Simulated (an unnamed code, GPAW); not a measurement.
# Cd$_{3}$HgTe$_{4}$ with GLLB-SC from a Python script

These are simulated results from GPAW 26.7.0, not measurements. The cell was built from a prototype and was relaxed with r2SCAN in plane waves (unnamed code). It may be hypothetical. All runs are without spin polarisation.

It is cubic, P-43m (No. 215); a = 6.561 Å in the conventional setting, 35.31 Å³ an atom. Cd has 4 Te at 2.84 Å; Te has 3 Cd at 2.84 Å and 1 Hg at 2.85 Å; Hg has 4 Te at 2.85 Å.

GLLB-SC is a model potential. Its fundamental gap is the Kohn-Sham gap plus a derivative discontinuity, which the script evaluates at the band edges among the listed k points. Its total energy isn't variational and serves nothing here.

Input script:

```python
import json
from ase import Atoms
from gpaw import GPAW, PW, FermiDirac

atoms = Atoms(['Cd', 'Te', 'Cd', 'Te', 'Cd', 'Te', 'Hg', 'Te'],
              cell=[[6.5613846, 0.0, 0.0], [0.0, 6.5613846, 0.0], [0.0, 0.0, 6.5613846]],
              scaled_positions=[[0.5, 0.0, 0.0], [0.750675303, 0.249324697, 0.249324697], [0.0, 0.5, 0.0], [0.249324697, 0.750675303, 0.249324697], [0.0, 0.0, 0.5], [0.249324697, 0.249324697, 0.750675303], [0.5, 0.5, 0.5], [0.750675303, 0.750675303, 0.750675303]],
              pbc=True)
calc = GPAW(mode=PW(400), xc='GLLBSC', kpts={'size': (4, 4, 4), 'gamma': True},
            occupations=FermiDirac(0.02), maxiter=100, legacy_gpaw=True, txt='gpaw.txt')
atoms.calc = calc
res = {'energy': atoms.get_potential_energy(force_consistent=True)}
res['electrons'] = calc.get_number_of_electrons()
res['k'] = calc.get_ibz_k_points().tolist()
res['levels'] = [calc.get_eigenvalues(kpt=i).tolist() for i in range(len(res['k']))]
points = [[0.0, 0.0, 0.0], [0.0, 0.5, 0.0], [0.5, 0.5, 0.0], [0.5, 0.5, 0.5]]
bands = calc.fixed_density(kpts=points, symmetry='off', nbands=round(res['electrons']) // 2 + 6, convergence={'bands': -2}, txt='bands.txt')
res['points'] = [bands.get_eigenvalues(kpt=i).tolist() for i in range(len(points))]
homo, lumo = bands.get_homo_lumo()
potential = calc.hamiltonian.xc.response.calculate_discontinuity_potential(homo, lumo)
res['discontinuity'] = bands.hamiltonian.xc.response.calculate_discontinuity(potential)
json.dump(res, open('results.json', 'w'))
print('free energy (eV):', round(res['energy'], 5))
```

Command: `python run.py`.

The log gpaw.txt, trimmed of paths, versions and times, then the last line on the terminal. An iter line gives the energy in eV and the logarithms of the changes of orbitals (plane waves alone) and density (c: converged):

```
___ ___ ___ _ _ _
 |   |   |_  | | | |

 | | | | | . | | | |

 |__ |  _|___|_____|  26.7.0
 |___|_|

Input parameters:
  kpts: {gamma: True,
         size: (4, 4, 4)}
  maxiter: 100
  mode: {ecut: 400.0,
         name: pw}
  occupations: {fixmagmom: False,
                name: fermi-dirac,
                width: 0.02}
  xc: GLLBSC

System changes: positions, numbers, cell, pbc, initial_charges, initial_magmoms

Initialize ...

species:
  Cd:
    name:    Cadmium
    Z:       48.0
    valence: 12
    core:    36
    charge:  0.0  # [|e|]
    compensation charges:
      type: gauss
      rc: 0.38  # [Å]
      lmax: 2
    cutoffs:
      filter: 2.12  # [Å]
      core: 2.62  # [Å]
    projectors
    | kind |    occ | energy [eV] | rcut [Å] |

    |------|--------|-------------|----------|

    |   5s |  2.000 |      -8.047 |    1.191 |

    |   5p |  0.000 |      -3.235 |    1.228 |

    |   4d | 10.000 |     -14.478 |    1.164 |

    |    s |        |      19.165 |    1.191 |

    |    p |        |      23.976 |    1.228 |

    |    d |        |      12.733 |    1.164 |

    Using partial waves for Cd as LCAO basis

  Te:
    name:    Tellurium
    Z:       52.0
    valence: 6
    core:    46
    charge:  0.0  # [|e|]
    compensation charges:
      type: gauss
      rc: 0.36  # [Å]
      lmax: 2
    cutoffs:
      filter: 2.09  # [Å]
      core: 3.17  # [Å]
    projectors
    | kind |    occ | energy [eV] | rcut [Å] |

    |------|--------|-------------|----------|

    |   5s |  2.000 |     -17.259 |    1.180 |

    |   5p |  4.000 |      -8.515 |    1.196 |

    |    s |        |       9.952 |    1.180 |

    |    p |        |      18.697 |    1.196 |

    |    d |        |       0.000 |    1.238 |

    Using partial waves for Te as LCAO basis

  Hg:
    name:    Mercury
    Z:       80.0
    valence: 18
    core:    62
    charge:  0.0  # [|e|]
    compensation charges:
      type: gauss
      rc: 0.41  # [Å]
      lmax: 2
    cutoffs:
      filter: 2.17  # [Å]
      core: 2.06  # [Å]
    projectors
    | kind |    occ | energy [eV] | rcut [Å] |

    |------|--------|-------------|----------|

    |   6s |  2.000 |      -9.684 |    1.307 |

    |   5p |  6.000 |     -69.468 |    1.291 |

    |   6p |  0.000 |      -3.089 |    1.291 |

    |   5d | 10.000 |     -13.011 |    1.302 |

    |    s |        |      17.527 |    1.307 |

    |    d |        |      14.201 |    1.302 |

    Using partial waves for Hg as LCAO basis

Reference energy: -1728166.788872  # eV

Spin-paired calculation

Convergence criteria:
 Maximum [total energy] change in last 3 cyles: 0.0005 eV / valence electron
 Maximum integral of absolute [dens]ity change: 0.0001 electrons / valence electron
 Maximum integral of absolute [eigenst]ate change: 4e-08 eV^2 / valence electron
 Maximum number of scf [iter]ations: 100
 (Square brackets indicate name in SCF output, whereas a 'c' in
 the SCF output indicates the quantity has converged.)

Symmetries present (total): 24

  ( 1  0  0)  ( 1  0  0)  ( 1  0  0)  ( 1  0  0)  ( 0  1  0)  ( 0  1  0)
  ( 0  1  0)  ( 0  0  1)  ( 0  0 -1)  ( 0 -1  0)  ( 1  0  0)  ( 0  0  1)
  ( 0  0  1)  ( 0  1  0)  ( 0 -1  0)  ( 0  0 -1)  ( 0  0  1)  ( 1  0  0)
[... 15 lines left out ...]
       k-points in crystal coordinates                weights
   0:     0.00000000    0.00000000    0.00000000          1/64
   1:     0.25000000    0.00000000    0.00000000          6/64
   2:     0.25000000    0.25000000    0.00000000         12/64
   3:     0.25000000    0.25000000    0.25000000          8/64
   4:     0.50000000    0.00000000    0.00000000          3/64
   5:     0.50000000    0.25000000    0.00000000         12/64
   6:     0.50000000    0.25000000    0.25000000         12/64
   7:     0.50000000    0.50000000    0.00000000          3/64
   8:     0.50000000    0.50000000    0.25000000          6/64
   9:     0.50000000    0.50000000    0.50000000          1/64

Wave functions: Plane wave expansion
  Cutoff energy: 400.000 eV
  Number of coefficients (min, max): 5040, 5142
  Pulay-stress correction: 0.000000 eV/Ang^3 (de/decut=0.000000)
  Using FFTW library
  ScaLapack parameters: grid=1x1, blocksize=None
  Wavefunction extrapolation:
    Improved wavefunction reuse through dual PAW basis

Occupation numbers: Fermi-Dirac:
  width: 0.0200  # eV

Eigensolver
   Davidson(niter=2)

Densities:
  Coarse grid: 32*32*32 grid
  Fine grid: 64*64*64 grid
  Total Charge: 0.000000

Density mixing:
  Method: separate
  Backend: msr1
  Linear mixing parameter: 0.05
  old densities: 10
  Width of damping distribution: 1.1
  Damping of long wavelength oscillations: 20

Hamiltonian:
  XC and Coulomb potentials evaluated on a 64*64*64 grid
  Using the GLLBSC Exchange-Correlation functional
  External potential:
    NoExternalPotential

XC parameters: GLLBSC functional being used consists of
  -----------------------------------------------------------------------
  | Weight | Module     | Description                                   |

  -----------------------------------------------------------------------
  |  1.000 | SCREENING  | GGA_X_PBE_SOL with 2 nearest neighbor stencil |

  |  1.000 | RESPONSE   | eps=0.0500 eV                                 |

  |  1.000 | XC         | GGA_C_PBE_SOL with 2 nearest neighbor stencil |

  -----------------------------------------------------------------------

Total number of cores used: 1

Number of atoms: 8
Number of atomic orbitals: 55
Number of bands in calculation: 51
Number of valence electrons: 78
Bands to converge: occupied

... initialized

Initializing position-dependent things.

Density initialized from atomic densities
Creating initial wave functions:
  51 bands from LCAO basis set

     .---------------.
    /|               |

   / |               |

  /  |          Te   |

 *   |               |

 |   |Te             |

 |   |     Hg        |

 |   |  Te           |

 Cd  .---------------.
 |  /         Te    /
 | /d              /
 |/               /
 *-------Cd------*
Positions:
   0 Cd     3.280692    0.000000    0.000000    ( 0.0000,  0.0000,  0.0000)
   1 Te     4.925469    1.635915    1.635915    ( 0.0000,  0.0000,  0.0000)
   2 Cd     0.000000    3.280692    0.000000    ( 0.0000,  0.0000,  0.0000)
   3 Te     1.635915    4.925469    1.635915    ( 0.0000,  0.0000,  0.0000)
   4 Cd     0.000000    0.000000    3.280692    ( 0.0000,  0.0000,  0.0000)
   5 Te     1.635915    1.635915    4.925469    ( 0.0000,  0.0000,  0.0000)
   6 Hg     3.280692    3.280692    3.280692    ( 0.0000,  0.0000,  0.0000)
   7 Te     4.925469    4.925469    4.925469    ( 0.0000,  0.0000,  0.0000)

Unit cell:
           periodic     x           y           z      points  spacing
  1. axis:    yes    6.561385    0.000000    0.000000    32     0.2050
  2. axis:    yes    0.000000    6.561385    0.000000    32     0.2050
  3. axis:    yes    0.000000    0.000000    6.561385    32     0.2050

  Lengths:   6.561385   6.561385   6.561385
  Angles:   90.000000  90.000000  90.000000

Effective grid spacing dv^(1/3) = 0.2050

iter:   1   -21.680519
iter:   2   -22.146411   -0.72  -1.33
iter:   3   -21.907624   -1.18  -1.21
iter:   4   -23.639800   -1.56  -1.35
iter:   5   -22.082242   -1.26  -1.28
iter:   6   -22.065192   -2.56  -1.77
iter:   7   -22.062688c  -2.14  -2.06
iter:   8   -21.905644   -2.47  -1.98
iter:   9   -21.947183   -2.91  -1.91
iter:  10   -21.982894   -3.63  -2.37
iter:  11   -21.979574c  -4.62  -2.87
iter:  12   -21.995146c  -4.44  -2.93
iter:  13   -21.993251c  -5.36  -3.48
iter:  14   -21.987015c  -6.06  -3.97
iter:  15   -21.984927c  -6.64  -4.02c
iter:  16   -21.983926c  -7.03  -4.17c
iter:  17   -21.983485c  -7.53c -4.76c

Converged after 17 iterations.

Energy contributions relative to reference atoms: (reference = -1728166.788872)

Kinetic:       +240.432415
Potential:     -216.420691
External:        +0.000000
XC:             -41.118204
Entropy (-ST):   -0.000000
Local:           -4.877005
SIC:             +0.000000
--------------------------
Free energy:    -21.983485
Extrapolated:   -21.983485

GLLBSC response reference energy: 2.54212 eV (from HOMO)

Showing only first 2 kpts
 Kpt  Band  Eigenvalues  Occupancy
  0    37      2.54235    2.00000
  0    38      2.54235    2.00000
  0    39      3.05984    0.00001
  0    40      4.75042    0.00000

  1    37      2.19779    2.00000
  1    38      2.19779    2.00000
  1    39      4.29009    0.00000
  1    40      5.08402    0.00000

Fermi level: 2.81209

Gap: 0.517 eV
Transition (v -> c):
  (s=0, k=0, n=38, [0.00, 0.00, 0.00]) -> (s=0, k=0, n=39, [0.00, 0.00, 0.00])
No difference between direct/indirect transitions

free energy (eV): -21.98349
```

The gap in the log is over the mesh alone; results.json adds the listed points. GLLB-SC gives a gap of 0.74 eV (0.518 eV Kohn-Sham over the listed points plus 0.221 eV discontinuity). On the same cell, plane-wave PBE (unnamed code, 4×4×4 k points and the special points) gives a gap of 0.26 eV and r2SCAN a gap of 0.69 eV; on shared hosts these took about 22 and 41 core-seconds on the 8-atom cell. Spin-orbit coupling, left out in all these runs, can cut or reorder the gap by tenths of an eV, up to about 1 eV with Pb or Bi.

Spin-orbit coupling is left out; in compounds of Pb, Bi, Tl or Hg it can lower a gap by up to about 1 eV, split its edges or invert the bands.
